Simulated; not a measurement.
Run on RbLuSe2: DFT, PBE, all-electron LAPW, non-relativistic. This run: no relativity, cell and atoms relaxed.

The cell comes from a relaxation on PAW files under the same functional, begun from a database entry that needn't be the ground state.

Command: `dft run input.yaml --threads 2 --pin off --max-ram 6144MiB --backend cpu --events-out ev --progress --plain --runs-dir out` It took 2.5 min on 2 threads of Arm Neoverse V2 (shared host), peak memory 0.9 GiB.

```yaml
crystal:
  lattice:
    - [2.0847375769, 1.2036238012, 7.9776136674]
    - [-2.0847375769, 1.2036238012, 7.9776136674]
    - [0.0, -2.4072476024, 7.9776136674]
  atoms:
    - { symbol: Rb, position: [0.0, 0.0, 0.0] }
    - { symbol: Lu, position: [0.5, 0.5, 0.5] }
    - { symbol: Se, position: [0.2308250659, 0.2308250659, 0.2308250659] }
    - { symbol: Se, position: [0.7691749341, 0.7691749341, 0.7691749341] }
kpoints:
  mp_grid: { grid: [7, 7, 7] }
scf:
  occupations: { method: fermi_dirac, width: 0.02 }
hamiltonian:
  xc: pbe
  pseudopotentials:
    kind: all_electron
    lapw: { basis_error: 0.0005 }
    relativity: none
output:
  forces: true
  stress: true
  eigenvalues: true
relax:
  f_tol: 0.005
  max_steps: 20
  cell: {}
```

Output:

```
The last accepted step is kept in <dir> (removed where the run ends without a failure and the disk answers)
LAPW: plane waves up to 8.486 Å⁻¹, error target 5.0e-4 eV per atom; Se in spheres of 1.300 Å, 24 of its electrons in bands, Dirac shells []; Rb in spheres of 1.469 Å, 27 of its electrons in bands, Dirac shells []; Lu in spheres of 1.469 Å, 41 of its electrons in bands, Dirac shells [] (how accurate: hamiltonian.pseudopotentials.lapw.basis_error, Limitations)
Engine: dft
Pseudopotentials: kind: all_electron
Pseudopotential: Rb, LAPW, valence charge 27, lapw/all_electron/none/Rb, Schrödinger's equation, point nucleus
Pseudopotential: Lu, LAPW, valence charge 41, lapw/all_electron/none/Lu, Schrödinger's equation, point nucleus
Pseudopotential: Se, LAPW, valence charge 24, lapw/all_electron/none/Se, Schrödinger's equation, point nucleus
Functional definition: PBE
  parameter kappa = 0.804
  parameter beta = 0.06672455060314922
  exchange = pbe_x(kappa = kappa, mu = beta*pi^2/3)
  correlation = pbe_c(beta = beta)
Crystal: 4 atoms, lattice volume = 120.106 Å³
Basis set: ecut = 274.3681818495387 eV, 1245 PW (Γ), FFT grids on a1−a3, a2−a3, a3, exchange–correlation at level 2
Bands: 70, of which v1, the nominal top of the filled ones, is band 58 counted from 1 (57 counted from 0)
Symmetry: 12 space group operations
Space group: R-3m (ITA 166), of the structure as read, at distance tolerance 4.9e-5 Å
k-points: 44 of 343
Non-local potential: Rb, projectors of the file, none
Non-local potential: Lu, projectors of the file, none
Non-local potential: Se, projectors of the file, none
Initial density: superposition of atomic densities (chi_scale 0.1, normalization cell, long waves kept (reshape's long-wave potential 0.30 eV rms))
Initial wavefunctions: plane waves of lowest kinetic energy (no species holds an atomic orbital)
Functional: x = pbe(κ = 0.804, μ = 0.2195149727645171), c = pbe(β = 0.06672455060314922)
iter 1 solved again at ethr=1.92e-3 eV; its pass at ethr=1.00e-1 eV (dr2=2.23e0 eV) is discarded
SCF iter   1: F=—  HF=-587721.746523 eV  |F-HF|=—  |Δ(HF+E_count)|=         —  Δρ=2.75e-2  dr2=2.23e0  ethr=1.92e-3  ⟨swp⟩=2.0  Hψ=18613  notcnv=0
preconditioner: auto → Resta (q_TF=auto, 2.713 Å⁻¹)  ε∞=3.0  [insulator: Δε(μ)=2.667 eV  Ē_g=15.741 eV  σ=0.020 eV  W_gap=1.00  n_scr=36 (ndim 8)  ℏωp=22.5 eV  f_vac=0.184  D(μ)=0.00/eV (n_scr^D=0)  ε∞_Penn≈3.0]
SCF iter   2: F=—  HF=-587721.116271 eV  |F-HF|=—  |Δ(HF+E_count)|=   6.30e-1  Δρ=1.28e-2  dr2=5.24e-1  ethr=1.92e-3  ⟨swp⟩=2.2  Hψ=9427  notcnv=0  defer=1
SCF iter   3: F=—  HF=-587721.064984 eV  |F-HF|=—  |Δ(HF+E_count)|=   5.13e-2  Δρ=6.32e-3  dr2=1.14e-1  ethr=4.52e-4  ⟨swp⟩=3.0  Hψ=9675  notcnv=0
SCF iter   4: F=—  HF=-587721.048207 eV  |F-HF|=—  |Δ(HF+E_count)|=         —  Δρ=2.70e-3  dr2=1.78e-2  ethr=9.85e-5  ⟨swp⟩=2.1  Hψ=9564  notcnv=0  defer=1
the basis was enlarged: its passes take 458.1 KiB over the memory plan, 2 of 2 planned eigensolver slots
SCF iter   5: F=—  HF=-587721.044292 eV  |F-HF|=—  |Δ(HF+E_count)|=   3.92e-3  Δρ=1.04e-3  dr2=1.80e-3  ethr=1.53e-5  ⟨swp⟩=2.6  Hψ=9606  notcnv=0
SCF iter   6: F=—  HF=-587721.045959 eV  |F-HF|=—  |Δ(HF+E_count)|=   1.67e-3  Δρ=4.08e-4  dr2=2.76e-4  ethr=1.55e-6  ⟨swp⟩=3.0  Hψ=9730  notcnv=0
SCF iter   7: F=—  HF=-587721.046491 eV  |F-HF|=—  |Δ(HF+E_count)|=   5.32e-4  Δρ=1.77e-4  dr2=5.03e-5  ethr=2.38e-7  ⟨swp⟩=3.0  Hψ=9689  notcnv=0
iter 8 solved again at ethr=3.30e-9 eV; its pass at ethr=4.33e-8 eV (dr2=3.82e-6 eV) is discarded
SCF iter   8: F=—  HF=-587721.046624 eV  |F-HF|=—  |Δ(HF+E_count)|=   1.33e-4  Δρ=4.39e-5  dr2=3.82e-6  ethr=3.30e-9  ⟨swp⟩=2.0  Hψ=15870  notcnv=0
SCF iter   9: F=—  HF=-587721.046637 eV  |F-HF|=—  |Δ(HF+E_count)|=   1.34e-5  Δρ=9.25e-6  dr2=1.56e-7  ethr=3.30e-9  ⟨swp⟩=3.0  Hψ=9566  notcnv=0
SCF iter  10: F=-587721.046638 eV  HF=-587721.046637 eV  |F-HF|=4.05e-8  |Δ(HF+E_count)|=   3.45e-7  Δρ=3.93e-6  dr2=3.61e-8  ethr=1.35e-10  ⟨swp⟩=3.0  Hψ=9543  notcnv=0
SCF 1 converged in 10 iterations: F = -587721.046638 eV  dr2 = 3.61e-8
relax step   1: F+E_penalty+E_count = -587721.04663750 eV  Δ(F+E_penalty+E_count) = +0.000e0 eV  max|allowed force component| = 2.423e-1 eV/Å  Δτ_max = 0.0000 Å  P = +1.570 GPa  Ω = 120.106 Å³  (10 SCF iters, accepted)
Crystal: 4 atoms, lattice volume = 124.777 Å³
Basis set: ecut = 267.4782514677072 eV, 1245 PW (Γ), FFT grids on a1−a3, a2−a3, a3, exchange–correlation at level 2
Initial density: handed on by an earlier stage of this run
Initial wavefunctions: those handed on with the density
[... lines left out ...]
basis re-selected at this cell: Δ(F+E_penalty+E_count) = +9.232e-7 eV, ΔP = +0.000 GPa vs the last step (what re-selecting the basis moved, after the strain that the cell walked since its last selection, with what the two solves' SCF thresholds leave and, on support functions, any second-order correction that the steps lacked; it is no measure of the basis error at this ecutwfc). This SCF's stress stands 6.74e-3 GPa from its target on what of the cell is left free (relax.cell.stress_tol is 5.00e-2 GPa) and its largest allowed force component is 1.48e-3 eV/Å (relax.f_tol is 5.00e-3 eV/Å): within both
SCF converged after 2 iterations
Free energy (F): -587721.067872 eV
Harris-Foulkes:  -587721.067872 eV  (|F-HF|=1.55e-7)
Internal energy: -587721.067872 eV  (E = F + TS)
E sigma→0 (E₀):  -587721.067872 eV
Fermi energy:    9.223895 eV
--- Per-component energies (eV) ---
  E_band       = -9761.975750
  E_kinetic    = 587492.133123
  E_xc         = -15229.789724
  E_electrostatic = -1159983.411271  (all electrons and nuclei)
  E_smearing   = -0.000000  (= −TS)
  E_closure    = 0.000000  (closes the sum)
  E_atoms      = -587701.235148  (free atoms, spherical and without spin; not in F)
  Σ components = -587721.067872   (vs F -587721.067872, Δ=0.00e0)
  Basis errors (estimates in eV, not in F): energy 1.9e-4 per atom: plane waves 1.6e-4 (8.7e-5 summed), levels above the bands 1.8e-159, relativity 0.0e0, radial functions 2.3e-5, core shells 1.8e-7; eigenvalues (radial functions only) 5.9e-6; not estimated: angular momenta, meshes, grids; target (lapw.basis_error) 5.0e-4; muffin-tin radii Se 1.314 Å, Rb 1.484 Å, Lu 1.484 Å
--- Forces (eV/Å), atoms counted from 1 ---
  atom   1  Rb     0.00000000     0.00000000     0.00000000
  atom   2  Lu     0.00000000     0.00000000     0.00000000
  atom   3  Se    -0.00000000    -0.00000000     0.00148480
  atom   4  Se     0.00000000     0.00000000    -0.00148480
  max |Σ_I F_I| component: 2.17e-19 eV/Å
--- Stress (GPa, compression-positive) ---
       -0.006736       0.000000      -0.000000
        0.000000      -0.006736      -0.000000
       -0.000000      -0.000000       0.003267
  P = ⅓ Tr σ = -0.0034 GPa (-0.034 kbar)
--- Band table (eV; the first three rows and the last of 44) ---
  k-point 0: bands = ["-319.7002", "-319.6934", "-319.6934", "-272.9991", "-208.4902", "-208.4902", "-208.4736", "-190.6854", "-190.6854", "-179.4187", "-179.4143", "-179.4143", "-179.3980", "-179.3980", "-135.8851", "-135.8851", "-135.8851", "-135.8851", "-135.8851", "-135.8851", "-92.2587", "-92.2587", "-92.2458", "-92.2458", "-92.2425", "-38.9875", "-38.9875", "-38.9875", "-38.9875", "-38.9832", "-38.9832", "-38.9831", "-38.9831", "-38.9830", "-38.9830", "-36.5213", "-16.8819", "-15.8943", "-15.8112", "-15.8112", "-2.9946", "-2.8860", "-2.0155", "-2.0155", "-1.5398", "-0.9360", "-0.9239", "-0.9239", "-0.9200", "-0.9200", "-0.9093", "-0.8626", "5.3141", "6.6562", "6.6562", "7.9481", "8.2701", "8.2701", "11.1225", "11.1511", "11.1511", "11.5372", "13.1121", "13.1121", "13.2965", "14.0559", "15.2089", "15.2089", "16.7385", "16.7385"]
  k-point 1: bands = ["-319.7002", "-319.6934", "-319.6934", "-272.9991", "-208.4902", "-208.4902", "-208.4736", "-190.6854", "-190.6854", "-179.4187", "-179.4143", "-179.4143", "-179.3980", "-179.3980", "-135.8851", "-135.8851", "-135.8851", "-135.8851", "-135.8851", "-135.8851", "-92.2587", "-92.2587", "-92.2458", "-92.2458", "-92.2425", "-38.9876", "-38.9875", "-38.9875", "-38.9874", "-38.9832", "-38.9832", "-38.9831", "-38.9831", "-38.9830", "-38.9830", "-36.5204", "-16.8750", "-15.8906", "-15.8278", "-15.8147", "-2.9394", "-2.8196", "-2.0554", "-2.0338", "-1.5958", "-0.9356", "-0.9248", "-0.9240", "-0.9191", "-0.9170", "-0.9108", "-0.8743", "5.5160", "6.4312", "6.7130", "7.4540", "7.9734", "8.0151", "11.0165", "11.4281", "11.5131", "12.1663", "12.7646", "13.1773", "13.9187", "14.5530", "14.9705", "15.3144", "15.8328", "16.7530"]
  k-point 2: bands = ["-319.7002", "-319.6934", "-319.6934", "-272.9991", "-208.4902", "-208.4902", "-208.4736", "-190.6854", "-190.6854", "-179.4187", "-179.4143", "-179.4143", "-179.3980", "-179.3980", "-135.8851", "-135.8851", "-135.8851", "-135.8851", "-135.8851", "-135.8851", "-92.2587", "-92.2587", "-92.2458", "-92.2458", "-92.2425", "-38.9879", "-38.9875", "-38.9875", "-38.9874", "-38.9832", "-38.9832", "-38.9831", "-38.9831", "-38.9830", "-38.9829", "-36.5183", "-16.8595", "-15.8826", "-15.8644", "-15.8227", "-2.8255", "-2.6942", "-2.0881", "-2.0745", "-1.7277", "-0.9346", "-0.9266", "-0.9244", "-0.9171", "-0.9140", "-0.9086", "-0.8910", "5.7732", "6.1045", "6.5366", "6.8217", "7.6045", "7.7343", "10.7128", "12.0926", "12.0966", "12.4383", "13.3176", "13.4863", "13.5517", "14.8087", "15.3303", "16.0445", "16.2533", "16.4919"]
  k-point 43: bands = ["-319.7002", "-319.6934", "-319.6934", "-272.9991", "-208.4902", "-208.4902", "-208.4736", "-190.6854", "-190.6854", "-179.4187", "-179.4143", "-179.4143", "-179.3980", "-179.3980", "-135.8851", "-135.8851", "-135.8851", "-135.8851", "-135.8851", "-135.8851", "-92.2587", "-92.2587", "-92.2458", "-92.2458", "-92.2425", "-38.9876", "-38.9875", "-38.9875", "-38.9874", "-38.9832", "-38.9832", "-38.9831", "-38.9831", "-38.9830", "-38.9830", "-36.5204", "-16.8751", "-15.8904", "-15.8278", "-15.8147", "-3.1630", "-2.4856", "-2.0338", "-1.9946", "-1.7693", "-0.9357", "-0.9247", "-0.9240", "-0.9192", "-0.9160", "-0.9108", "-0.8875", "5.7810", "6.2371", "6.7359", "7.5424", "7.6427", "7.9681", "10.9304", "11.5174", "11.8206", "12.2641", "12.9596", "13.3862", "13.8934", "14.4063", "14.5549", "15.1408", "15.9601", "16.1479"]
--- Relaxed structure (4 steps of the walk, 4 accepted, 1 SCFs on fresh bases) ---
  F+E_penalty+E_count = -587721.06787195 eV   max|allowed force component| = 1.485e-3 eV/Å   (the final SCF, on the basis selected at the relaxed cell)
  cell:  # Å, volume = 123.7830 Å³
    - [2.1121104020943227, 1.2194275092073659, 8.010088400575764]
    - [-2.1121104020943227, 1.2194275092073659, 8.010088400575764]
    - [9.206571814873372e-33, -2.4388550184147326, 8.010088400575764]
  atoms:
    - { symbol: Rb, position: [-2.197140128943037e-19, -2.1971401289430433e-19, -2.1971401289430385e-19] }
    - { symbol: Lu, position: [0.49999999999999994, 0.49999999999999994, 0.49999999999999994] }
    - { symbol: Se, position: [0.23133383300459173, 0.23133383300459173, 0.23133383300459176] }
    - { symbol: Se, position: [0.768666166995408, 0.768666166995408, 0.7686661669954081] }
```

Next run (spin-orbit coupling on), as changes to the input before:

```diff
   mp_grid: { grid: [7, 7, 7] }
+  band_path:
+    path:
+      - [0.0, 0.0, 0.0]
+      - [0.5, 0.5, 0.5]
+      - [0.8181577891, 0.1818422109, 0.5]
+      - [0.5, -0.1818422109, 0.1818422109]
+      - [0.5, 0.0, 0.0]
+      - [0.0, 0.0, 0.0]
+      - [0.3409211054, -0.3409211054, 0.0]
+      - [0.6590788946, 0.0, 0.3409211054]
+      - [0.5, 0.0, 0.5]
+    npoints: 8
 scf:
   xc: pbe
-  pseudopotentials:
-    kind: all_electron
-    lapw: { basis_error: 0.0005 }
-    relativity: none
+  pseudopotentials: { kind: all_electron, lapw: { basis_error: 0.0005 } }
 output:
   eigenvalues: true
-relax:
-  f_tol: 0.005
-  max_steps: 20
-  cell: {}
+magnetization:
+  noncollinear: true
+  spin_orbit: true
```

Results part of the output:

```
SCF 1 converged in 11 iterations: F = -610122.839954 eV  dr2 = 3.60e-8
NSCF: frozen V_eff on 65 k-points
[... lines left out ...]
  k-point 2: bands = ["-382.5792", "-382.5792", "-328.3542", "-328.3542", "-328.3491", "-328.3491", "-283.6928", "-283.6928", "-216.8051", "-216.8051", "-207.6812", "-207.6812", "-207.6692", "-207.6692", "-197.7289", "-197.7289", "-197.7289", "-197.7289", "-183.4905", "-183.4905", "-183.4848", "-183.4848", "-173.5942", "-173.5942", "-173.5851", "-173.5851", "-173.5817", "-173.5817", "-141.1956", "-141.1956", "-141.1956", "-141.1956", "-135.3250", "-135.3250", "-135.3250", "-135.3250", "-135.3235", "-135.3235", "-135.3235", "-135.3235", "-90.6801", "-90.6801", "-90.6675", "-90.6675", "-89.1332", "-89.1332", "-89.1219", "-89.1219", "-89.1169", "-89.1169", "-46.9160", "-46.9160", "-37.9593", "-37.9593", "-37.9592", "-37.9592", "-37.9579", "-37.9579", "-37.9578", "-37.9578", "-37.0665", "-37.0665", "-37.0665", "-37.0665", "-37.0659", "-37.0659", "-37.0657", "-37.0657", "-37.0630", "-37.0630", "-37.0629", "-37.0629", "-22.6140", "-22.6140", "-17.8013", "-17.8013", "-15.7848", "-15.7848", "-15.7479", "-15.7479", "-3.1342", "-3.1342", "-2.9422", "-2.9422", "-2.3578", "-2.3578", "-1.6596", "-1.6596", "-1.4695", "-1.4695", "3.5036", "3.5036", "3.5085", "3.5085", "3.5175", "3.5175", "4.9959", "4.9959", "5.0061", "5.0061", "5.0266", "5.0266", "5.0347", "5.0347", "5.7067", "5.7067", "6.2791", "6.2791", "6.7207", "6.7207", "7.1425", "7.1425", "7.8150", "7.8150", "8.0845", "8.0845", "11.1913", "11.1913", "12.4488", "12.4488", "12.8697", "12.8697", "13.0359", "13.0359", "13.6743", "13.6743", "14.0101", "14.0101", "14.3012", "14.3012", "14.7992", "14.7992", "15.4098", "15.4098", "16.4877", "16.4877", "16.6842", "16.6842", "17.0053", "17.0053"]
  k-point 43: bands = ["-382.5792", "-382.5792", "-328.3542", "-328.3542", "-328.3491", "-328.3491", "-283.6928", "-283.6928", "-216.8051", "-216.8051", "-207.6812", "-207.6812", "-207.6692", "-207.6692", "-197.7289", "-197.7289", "-197.7289", "-197.7289", "-183.4905", "-183.4905", "-183.4848", "-183.4848", "-173.5942", "-173.5942", "-173.5851", "-173.5851", "-173.5817", "-173.5817", "-141.1956", "-141.1956", "-141.1956", "-141.1956", "-135.3250", "-135.3250", "-135.3250", "-135.3250", "-135.3235", "-135.3235", "-135.3235", "-135.3235", "-90.6801", "-90.6801", "-90.6675", "-90.6675", "-89.1332", "-89.1332", "-89.1219", "-89.1219", "-89.1169", "-89.1169", "-46.9166", "-46.9166", "-37.9593", "-37.9593", "-37.9593", "-37.9593", "-37.9579", "-37.9579", "-37.9578", "-37.9578", "-37.0666", "-37.0666", "-37.0665", "-37.0665", "-37.0659", "-37.0659", "-37.0657", "-37.0657", "-37.0630", "-37.0630", "-37.0629", "-37.0629", "-22.6093", "-22.6093", "-17.8163", "-17.8163", "-15.7769", "-15.7769", "-15.7287", "-15.7287", "-3.4934", "-3.4934", "-2.7745", "-2.7745", "-2.3359", "-2.3359", "-1.5559", "-1.5559", "-1.4606", "-1.4606", "3.5025", "3.5025", "3.5068", "3.5068", "3.5163", "3.5163", "4.9876", "4.9876", "5.0166", "5.0166", "5.0243", "5.0243", "5.0341", "5.0341", "5.7481", "5.7481", "6.4854", "6.4854", "7.0644", "7.0644", "7.7007", "7.7007", "7.9447", "7.9447", "8.3303", "8.3303", "11.4481", "11.4481", "12.1973", "12.1973", "12.3290", "12.3290", "12.6719", "12.6719", "13.3453", "13.3453", "13.8442", "13.8442", "14.1511", "14.1511", "14.8103", "14.8103", "14.9760", "14.9760", "15.5464", "15.5464", "16.3253", "16.3253", "16.6195", "16.6195"]
```
